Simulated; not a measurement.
**LaSi2Rh2 (element-swapped structure): how the settings move a single-point run**

How sensitive is a single-point run of LaSi2Rh2 (element-swapped structure) to its settings? A reference run comes first, then four runs with altered input.

Program: an electronic-structure code. Level of theory: reference: DFT r2SCAN, plane waves, PAW, scalar-relativistic, no spin polarisation. These are calculated values, not measurements.

## (1) Starting point

The structure is tetragonal, space group I4/mmm (No. 139). The conventional cell has a = 4.213 Å, b = 4.213 Å, c = 9.901 Å, α = 90.00°, β = 90.00°, γ = 90.00°. La (site symmetry 4/mmm) is surrounded by 8 Si at 3.23 Å and 8 Rh at 3.25 Å. Si (site symmetry 4mm) is surrounded by 4 Rh at 2.44 Å and 1 Si at 2.48 Å and 4 La at 3.23 Å. Rh (site symmetry -4m2) has 4 Si at 2.44 Å as nearest neighbours.

Coordinates:

```xyz
5
Lattice="0.0000 4.2134 0.0000 4.2134 0.0000 0.0000 2.1067 2.1067 -4.9503" Properties=species:S:1:pos:R:3 pbc="T T T"
La    0.0000    0.0000    0.0000
Si    2.1067    2.1067   -1.2376
Si    4.2134    4.2134   -3.7127
Rh    2.1067    4.2134   -2.4751
Rh    4.2134    2.1067   -2.4751
```

## (2) Baseline

Input file input.yaml:

```yaml
crystal:
  lattice:
    - [0.0, 4.213441, 0.0]
    - [4.213441, 0.0, 0.0]
    - [2.106721, 2.106721, -4.950266]
  atoms:
    - { symbol: La, position: [0.0, 0.0, 0.0] }
    - { symbol: Si, position: [0.375, 0.375, 0.25] }
    - { symbol: Si, position: [0.625, 0.625, 0.75] }
    - { symbol: Rh, position: [0.75, 0.25, 0.5] }
    - { symbol: Rh, position: [0.25, 0.75, 0.5] }
  symmetry: { tolerance: 0.0003 }
kpoints:
  mp_grid: { grid: [5, 5, 5], shift: [0, 0, 0] }
magnetization:
  spin_polarized: false
scf:
  occupations: { method: fermi_dirac }
hamiltonian:
  pseudopotentials: { kind: paw }
  xc: r2scan
basis:
  ecutwfc: 500
output:
  forces: true
  stress: true
  eigenvalues: true
```

Launch:

```sh
> dft run input.yaml --threads 1 --pin off --max-ram 2560MiB --backend cpu --events-out ev --progress --plain --runs-dir out
```

What it wrote, shortened:

```text
Warning: RAYON_NUM_THREADS=1 ignored (pool sized by the plan → 1); use --threads N
[...]
Pseudopotentials: kind: paw
Pseudopotential: La, paw, valence charge 11, recommended cutoff 500 eV (meta_gga), La.paw
Pseudopotential: Si, paw, valence charge 4, recommended cutoff 500 eV (meta_gga), Si.paw
Pseudopotential: Rh, paw, valence charge 17, recommended cutoff 500 eV (meta_gga), Rh.paw
Functional definition: r2SCAN
[...]
Crystal: 5 atoms, lattice volume = 87.882 Å³
Basis set: ecut = 500 eV, 2259 PW (Γ), exchange–correlation on 128×128×180 points (64 copies of the dense FFT grid, shifted against one another)
Bands: 32, of which v1, the nominal top of the filled ones, is band 27 counted from 1 (26 counted from 0)
Symmetry: 16 space group operations
Space group: I4/mmm (ITA 139), of the structure as read, at distance tolerance 1.3e-3 Å
k-points: 18 of 125
[...]
SCF iter   1: F=—  HF=-20378.875852 eV  |F-HF|=—  |Δ(HF+E_count)|=         —  Δρ=1.02e-2  dr2=1.48e-1  dr2_τ=4.46e-2  ethr=1.77e-3  ⟨swp⟩=5.7  Hψ=2330  notcnv=0
[...]
SCF iter   9: F=-20378.946580 eV  HF=-20378.946580 eV  |F-HF|=1.51e-8  |Δ(HF+E_count)|=   5.86e-9  Δρ=3.20e-6  dr2=2.65e-8  dr2_τ=3.62e-10  ethr=1.89e-10  ⟨swp⟩=7.3  Hψ=2405  notcnv=0
[...]
SCF converged after 9 iterations
Free energy (F): -20378.946580 eV
[...]
E sigma→0 (E₀):  -20378.899630 eV
Entropy (-TS):   -0.093900 eV (-18.780 meV/atom)
Fermi energy:    15.001704 eV
[...]
--- Forces (eV/Å), atoms counted from 1 ---
  atom   1  La     0.00000000     0.00000000     0.00000000
  atom   2  Si     0.00000002     0.00000002    -0.43539034
  atom   3  Si    -0.00000002    -0.00000002     0.43539034
  atom   4  Rh    -0.00000000    -0.00000000     0.00000000
  atom   5  Rh     0.00000000     0.00000000     0.00000000
[...]
--- Stress (GPa, compression-positive) ---
       -3.910597       0.000000      -0.000000
        0.000000      -3.910597      -0.000000
       -0.000000      -0.000000       3.696356
  P = ⅓ Tr σ = -1.3749 GPa (-13.749 kbar)
--- Band table (eV; the first three rows and the last of 18) ---
[...]
```

Run time: 11 s. Hardware: 1 thread of Arm Neoverse V1, shared host; peak memory 0.58 GiB.

## (3) Variant: accuracy high

Changes to input.yaml since step 2:

```diff
@@ -27 +27,2 @@
   eigenvalues: true
+accuracy: high
```

Launch:

```sh
> dft run input.yaml --threads 1 --pin off --max-ram 2560MiB --backend cpu --events-out ev --progress --plain --runs-dir out
```

What it wrote, shortened:

```text
Warning: RAYON_NUM_THREADS=1 ignored (pool sized by the plan → 1); use --threads N
[...]
[... 5 set-up lines as earlier in the session ...]
[...]
Crystal: 5 atoms, lattice volume = 87.882 Å³
Basis set: ecut = 500 eV, 2259 PW (Γ), exchange–correlation on 180×180×250 points (125 copies of the dense FFT grid, shifted against one another)
Bands: 32, of which v1, the nominal top of the filled ones, is band 27 counted from 1 (26 counted from 0)
[... 2 set-up lines as earlier in the session ...]
k-points: 18 of 125
[...]
SCF iter   1: F=—  HF=-20378.875852 eV  |F-HF|=—  |Δ(HF+E_count)|=         —  Δρ=1.02e-2  dr2=1.48e-1  dr2_τ=4.46e-2  ethr=1.77e-3  ⟨swp⟩=5.7  Hψ=2330  notcnv=0
[...]
SCF iter  11: F=-20378.946580 eV  HF=-20378.946580 eV  |F-HF|=1.09e-11  |Δ(HF+E_count)|=  5.09e-11  Δρ=1.24e-7  dr2=1.44e-11  dr2_τ=8.63e-13  ethr=1.00e-12  ⟨swp⟩=5.0  Hψ=2267  notcnv=0
[...]
SCF converged after 11 iterations
Free energy (F): -20378.946580 eV
[...]
E sigma→0 (E₀):  -20378.899628 eV
Entropy (-TS):   -0.093903 eV (-18.781 meV/atom)
Fermi energy:    15.001689 eV
[...]
--- Forces (eV/Å), atoms counted from 1 ---
  atom   1  La    -0.00000000     0.00000000     0.00000000
  atom   2  Si     0.00000002     0.00000002    -0.43541435
  atom   3  Si    -0.00000002    -0.00000002     0.43541435
  atom   4  Rh    -0.00000000    -0.00000000     0.00000000
  atom   5  Rh     0.00000000     0.00000000    -0.00000000
[...]
--- Stress (GPa, compression-positive) ---
       -3.910259       0.000000      -0.000000
        0.000000      -3.910259      -0.000000
       -0.000000      -0.000000       3.696564
  P = ⅓ Tr σ = -1.3747 GPa (-13.747 kbar)
--- Band table (eV; the first three rows and the last of 18) ---
[...]
```

Run time: 17 s. Hardware: 1 thread of Arm Neoverse V1, shared host; peak memory 0.92 GiB.

Changing the accuracy level hardly moves the energy: 0.0 meV/atom. Cost: 11 SCF cycles against 9, 17 s against 11 s.

## (4) Changed: symmetry.detect false, tolerance left out

Changes to input.yaml since step 2:

```diff
@@ -11,3 +11,3 @@
     - { symbol: Rh, position: [0.25, 0.75, 0.5] }
-  symmetry: { tolerance: 0.0003 }
+  symmetry: { detect: false }
 kpoints:
```

Launch:

```sh
> dft run input.yaml --threads 1 --pin off --max-ram 2560MiB --backend cpu --events-out ev --progress --plain --runs-dir out
```

What it wrote, shortened:

```text
Warning: RAYON_NUM_THREADS=1 ignored (pool sized by the plan → 1); use --threads N
[...]
[... 5 set-up lines as earlier in the session ...]
[...]
Crystal: 5 atoms, lattice volume = 87.882 Å³
Basis set: ecut = 500 eV, 2259 PW (Γ), exchange–correlation on 128×128×180 points (64 copies of the dense FFT grid, shifted against one another)
Bands: 32, of which v1, the nominal top of the filled ones, is band 27 counted from 1 (26 counted from 0)
Symmetry: 1 space group operations
k-points: 63 of 125 (time reversal used)
[...]
SCF iter   1: F=—  HF=-20378.875862 eV  |F-HF|=—  |Δ(HF+E_count)|=         —  Δρ=1.02e-2  dr2=1.48e-1  dr2_τ=4.46e-2  ethr=1.77e-3  ⟨swp⟩=5.7  Hψ=8181  notcnv=0
[...]
SCF iter   9: F=-20378.946580 eV  HF=-20378.946580 eV  |F-HF|=3.51e-8  |Δ(HF+E_count)|=   4.80e-8  Δρ=6.02e-6  dr2=8.54e-8  dr2_τ=1.50e-9  ethr=1.89e-10  ⟨swp⟩=6.1  Hψ=9313  notcnv=0
[...]
SCF converged after 9 iterations
Free energy (F): -20378.946580 eV
[...]
E sigma→0 (E₀):  -20378.899630 eV
Entropy (-TS):   -0.093899 eV (-18.780 meV/atom)
Fermi energy:    15.001707 eV
[...]
--- Forces (eV/Å), atoms counted from 1 ---
  atom   1  La    -0.00000000     0.00000003    -0.00000001
  atom   2  Si     0.00000025     0.00000030    -0.43536849
  atom   3  Si    -0.00000023    -0.00000032     0.43536849
  atom   4  Rh     0.00000056    -0.00000025     0.00000001
  atom   5  Rh    -0.00000044     0.00000022     0.00000007
[...]
--- Stress (GPa, compression-positive) ---
       -3.910926      -0.000001       0.000010
       -0.000001      -3.910925       0.000010
        0.000010       0.000010       3.696288
  P = ⅓ Tr σ = -1.3752 GPa (-13.752 kbar)
--- Band table (eV; the first three rows and the last of 63) ---
[...]
```

Wall time 53 s (1 thread of Arm Neoverse V1, shared host); peak memory 0.59 GiB.

Energy and cycle count are those of the reference, so the change (use of symmetry) left the result and the number of cycles as they were. Cost: 53 s against 11 s.

## (5) Changed: ecutwfc 14.7 Ry

Changes to input.yaml since step 2:

```diff
@@ -22,3 +22,3 @@
 basis:
-  ecutwfc: 500
+  ecutwfc: "14.7 Ry"
 output:
```

Launch:

```sh
> dft run input.yaml --threads 1 --pin off --max-ram 2560MiB --backend cpu --events-out ev --progress --plain --runs-dir out
```

What it wrote, shortened:

```text
Warning: basis.ecutwfc = 200.00368890801178 eV is below the records' recommended 500 eV, and the density's cutoff is lower with it unless basis.ecutrho_ratio is high enough to keep the records' density cutoff: compare with a run at a higher cutoff
Warning: RAYON_NUM_THREADS=1 ignored (pool sized by the plan → 1); use --threads N
[...]
[... 5 set-up lines as earlier in the session ...]
[...]
Crystal: 5 atoms, lattice volume = 87.882 Å³
Basis set: ecut = 200.00368890801178 eV, 567 PW (Γ), exchange–correlation on 80×80×108 points (64 copies of the dense FFT grid, shifted against one another)
Bands: 32, of which v1, the nominal top of the filled ones, is band 27 counted from 1 (26 counted from 0)
[... 1 set-up line as earlier in the session ...]
[...]
k-points: 18 of 125
[...]
SCF iter   1: F=—  HF=-20358.527562 eV  |F-HF|=—  |Δ(HF+E_count)|=         —  Δρ=1.17e-1  dr2=8.02e0  dr2_τ=1.51e0  ethr=1.77e-3  ⟨swp⟩=5.5  Hψ=2206  notcnv=0
[...]
SCF iter   9: F=-20356.749646 eV  HF=-20356.749646 eV  |F-HF|=1.07e-9  |Δ(HF+E_count)|=   1.61e-8  Δρ=2.58e-6  dr2=8.62e-9  dr2_τ=1.50e-10  ethr=1.89e-10  ⟨swp⟩=3.9  Hψ=1595  notcnv=0
[...]
SCF converged after 9 iterations
Free energy (F): -20356.749646 eV
[...]
E sigma→0 (E₀):  -20356.703653 eV
Entropy (-TS):   -0.091986 eV (-18.397 meV/atom)
Fermi energy:    15.091277 eV
[...]
--- Forces (eV/Å), atoms counted from 1 ---
  atom   1  La     0.00000000     0.00000000     0.00000000
  atom   2  Si     0.00000002     0.00000002    -0.44370029
  atom   3  Si    -0.00000002    -0.00000002     0.44370029
  atom   4  Rh    -0.00000000    -0.00000000     0.00000000
  atom   5  Rh     0.00000000     0.00000000    -0.00000000
[...]
--- Stress (GPa, compression-positive) ---
        2.530379       0.000000      -0.000000
        0.000000       2.530379      -0.000000
       -0.000000      -0.000000       3.954279
  P = ⅓ Tr σ = 3.0050 GPa (30.050 kbar)
--- Band table (eV; the first three rows and the last of 18) ---
[...]
```

Wall time 3.8 s (1 thread of Arm Neoverse V1, shared host); peak memory 0.35 GiB.

Changing the cutoff moves the energy by +4.44 eV/atom, and the pressure goes from -1.4 to 3.0 GPa. The lower cutoff gives the higher energy: the smaller basis describes the state less well. The log warns that the cutoff is under what these potentials recommend, so the shift is basis error. Cost: 3.8 s against 11 s. These settings are too coarse to quote as the system's properties.

## (6) Changing settings: hubbard.sites [{species: La, l: f, u_eff: 2.0}], hubbard.double_counting fll

Changes to input.yaml since step 2:

```diff
@@ -21,2 +21,3 @@
   xc: r2scan
+  hubbard: { sites: [{ species: La, l: f, u_eff: 2.0 }], double_counting: fll }
 basis:
@@ -27 +28,5 @@
   eigenvalues: true
+  write_density: true
+  write_potential: true
+  elf: true
+  volumetric_format: npy
```

Launch:

```sh
> dft run input.yaml --threads 1 --pin off --max-ram 2560MiB --backend cpu --events-out ev --progress --plain --runs-dir out
```

What it wrote, shortened:

```text
Warning: RAYON_NUM_THREADS=1 ignored (pool sized by the plan → 1); use --threads N
La: projections on atomic orbitals take those of the free atom [Kr 4d10] 4f0 5s2 5p6 5d1 6s2, of charge +0.00 (hamiltonian.pseudopotentials.projection_atoms); the dataset's partial waves leave at most 1.9e-5 of an orbital's norm unspanned inside its sphere
Si: projections on atomic orbitals take those of the free atom [Ne] 3s2 3p2, of charge +0.00 (hamiltonian.pseudopotentials.projection_atoms); the dataset's partial waves leave at most 6.1e-8 of an orbital's norm unspanned inside its sphere
Rh: projections on atomic orbitals take those of the free atom [Ar 3d10] 4s2 4p6 4d8 5s1, of charge +0.00 (hamiltonian.pseudopotentials.projection_atoms); the dataset's partial waves leave at most 8.9e-6 of an orbital's norm unspanned inside its sphere
[...]
[... 1 set-up line as earlier in the session ...]
[...]
SCF iter  10: F=-20378.789433 eV  HF=-20378.789433 eV  |F-HF|=2.96e-9  |Δ(HF+E_count)|=   6.18e-8  Δρ=5.12e-6  dr2=1.44e-8  dr2_τ=8.26e-10  ethr=1.89e-10  ⟨swp⟩=12.9  Hψ=4842  notcnv=0
[...]
SCF converged after 10 iterations
Free energy (F): -20378.789433 eV
[...]
E sigma→0 (E₀):  -20378.742408 eV
Entropy (-TS):   -0.094050 eV (-18.810 meV/atom)
Fermi energy:    15.023272 eV
[...]
--- Forces (eV/Å), atoms counted from 1 ---
  atom   1  La     0.00000000     0.00000000     0.00000000
  atom   2  Si     0.00000002     0.00000002    -0.44439186
  atom   3  Si    -0.00000002    -0.00000002     0.44439186
  atom   4  Rh    -0.00000000    -0.00000000     0.00000000
  atom   5  Rh     0.00000000     0.00000000    -0.00000000
[...]
--- Stress (GPa, compression-positive) ---
       -3.641233       0.000000      -0.000000
        0.000000      -3.641233      -0.000000
       -0.000000      -0.000000       4.129176
  P = ⅓ Tr σ = -1.0511 GPa (-10.511 kbar)
--- Band table (eV; the first three rows and the last of 18) ---
[...]
Occupation matrices written to <dir>
```

Wall time 17 s (1 thread of Arm Neoverse V1, shared host); peak memory 0.65 GiB.

Changing the Hubbard U moves the energy by +31.4 meV/atom, and the pressure goes from -1.4 to -1.1 GPa. The U term adds an energy of its own, so the shift says nothing about which run is better.

## (7) Side by side

```
                                                                            run     ending                                         energy change  pressure (GPa)  gap (eV)  force (eV/Å)  cycles   time
                                                                      reference  converged                                                     0            -1.4      0.00          0.44       9   11 s
                                                               1: accuracy high  converged                                          0.0 meV/atom            -1.4      0.00          0.44      11   17 s
                                   2: symmetry.detect false, tolerance left out  converged                                          0.0 meV/atom            -1.4      0.00          0.44       9   53 s
                                                             3: ecutwfc 14.7 Ry  converged                                         +4.44 eV/atom             3.0      0.00          0.44       9  3.8 s
4: hubbard.sites [{species: La, l: f, u_eff: 2.0}], hubbard.double_counting fll  converged  +31.4 meV/atom (U changed: no physical gain or loss)            -1.1      0.00          0.44      10   17 s
```

Times don't compare one to one where runs were asked for different outputs or read a saved state (see the inputs); cycles may leave out searches for a lower state.

Residual by cycle in the longest SCF loop of each run; runs are numbered as in the table. The quantity is the density residual dr2, in eV.

```
cycle  reference    run 1    run 2    run 3   run 4
    1      0.148    0.148    0.148     8.02    61.6
    2     0.0292   0.0292   0.0293    0.871    2.88
    3    0.00854  0.00854  0.00854    0.228   0.313
    4     4.3e-4   4.3e-4   4.3e-4  0.00159  0.0421
    5     9.3e-5   9.3e-5   9.3e-5   1.8e-4  0.0145
    6     6.6e-6   6.6e-6   6.7e-6   2.2e-5  3.9e-4
    7     9.5e-7   9.6e-7   1.7e-6   1.1e-6  2.0e-5
    8     1.4e-7   1.4e-7   8.7e-7   1.4e-7  5.7e-6
    9     2.6e-8   2.6e-8   8.5e-8   8.6e-9  2.0e-7
   10          -  4.4e-10        -        -  1.4e-8
   11          -  1.4e-11        -        -       -
```

**Reading.** Of the converged runs whose energies compare with the reference's, «ecutwfc 14.7 Ry» moves the energy most (+4.44 eV/atom). Run 3 ran under the cutoff that the potentials recommend, as the log warns, so basis error is mixed into its values. A changed U is a change of model: its shifts are not errors of convergence. The reference has no spin polarisation; with Rh present, a magnetic state may lie lower.

Caveats on the reference run: its mesh is coarse for a cell with so small a gap or none; the structure is made up and not relaxed.
